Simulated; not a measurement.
A generator proposed this cell of NbTe₂.

The sheet is periodic along a and b; c holds vacuum.

```xyz
3
Lattice="3.6687 0.0000 0.0000 -1.8343 3.1772 0.0000 0.0000 0.0000 18.0000" Properties=species:S:1:pos:R:3 pbc="T T F"
Nb    0.0000    0.0000    9.0234
Te    1.8343    1.0591    7.2098
Te    1.8343    1.0591   10.7902
```

These are results of DFT PBE, scalar-relativistic, plane waves, PAW, not measurements. Settings: cutoff 420 eV, Γ-centred mesh 6×6×1 on the computed 3-atom cell, Gaussian smearing of 0.10 eV; no spin polarisation.

The zero of energy is the elements' standard structures at the same level; no fitted shifts are applied.

Question: What does a single point on this coarse mesh give?

Answer: The largest force is 0.91 eV/Å, and the energy is −0.41 eV/atom against the elements. The shortest distance is 2.76 Å.

Question: Is it a good guess?

Answer: A good one: relaxing gains under 0.1 eV/atom (the start's value is from the coarse mesh, so the gain is rough) in 9 ionic steps and ends at −0.43 eV/atom on the finer mesh. The symmetry goes from p3m1 (No. 69) to p-6m2 (No. 78). The area per atom grows by 1.2 %, from 3.9 to 3.9 Å². The shortest distance goes from 2.76 Å (Nb–Te) to 2.82 Å (Nb–Te). In-plane cell: a = 3.691 Å, b = 3.691 Å, γ = 120.0°, thickness 3.70 Å between the outermost nuclei. Nb at height 1.85 Å has 6 Te at 2.82 Å; Te at height 0.00 Å has 3 Nb at 2.82 Å.

The last run used collinear spin, a 12×12×1 mesh for its 3-atom cell and Gaussian smearing of 0.10 eV. Spin–orbit coupling, which can matter for Te, is left out. The reference form of Te is held partly by dispersion forces, which this level lacks. The magnetic state reached may not be the lowest. The relaxation can't lower the symmetry of the start, and the grade says only how near the guess is to its own end. Symmetry constrained the relaxation, so the result can be a saddle point.

Wall times with 3 atoms in the input, where recorded: PBE single point (2 runs), 7 to 29 s each; PBE cell relaxation (2 runs), 39 s to 4.3 min each. They ran on one thread of Arm Neoverse V1. Launch command: `dft run input.yaml --threads 1 --pin off --max-ram 2048MiB --backend cpu --events-out ev --progress --plain --runs-dir out`. This isn't a like-for-like benchmark. The hosts were shared, and the program was a development build.
